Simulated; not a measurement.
Input and command of a calculation (plane waves; scalar-relativistic PAW potentials unless the input names others):

```yaml
crystal:
  lattice:
    - [4.4387016832, 0.0, 0.0]
    - [-2.2193508416, 3.8440284174, 0.0]
    - [0.0, 0.0, 4.5827345574]
  atoms:
    - { symbol: Re, position: [0.0, 0.0, 0.5] }
    - { symbol: Re, position: [0.3333333333, 0.6666666667, 0.0] }
    - { symbol: Re, position: [0.6666666667, 0.3333333333, 0.0] }
    - { symbol: Se, position: [0.0, 0.0, 0.0] }
basis:
  ecutwfc: 420
kpoints:
  mp_grid: { grid: [12, 12, 10] }
hamiltonian:
  xc: pbe
scf:
  occupations: { method: fermi_dirac, width: 0.3 }
  n_extra_bands: 0
  max_iter: 100
output:
  forces: true
  eigenvalues: true
  stress: true
relax:
  adjacent_minimum: "off"
  f_tol: 0.01
  max_steps: 80
  cell: { stress_tol: 0.05 }
```

```bash
dft run input.yaml --threads 1 --pin off --max-ram 2560MiB --backend cpu --events-out ev --progress --plain --runs-dir out
```

What will the program do with this input?

The program refuses it, because of too few bands (scf.n_extra_bands: not typed → 0). Also changed, but not at fault: scf.occupations: {"method": "gaussian", "width": 0.1} → {"method": "fermi_dirac", "width": 0.3}. With the sound run's settings it is accepted.

Abridged log:
```
Error: inconsistent input (scf.n_extra_bands, scf.occupations.method): n_bands = 31 leaves no empty band above the 31 bands per channel that the deck's 61 electrons occupy, and the occupations search for the Fermi level (a smearing at a finite width, or tetrahedra): a level found among occupied bands alone can fill a metal as an insulator; raise scf.n_extra_bands until at least 32 bands are solved (omitted, it auto-derives to 40) (see scf.n_extra_bands in the input reference)
```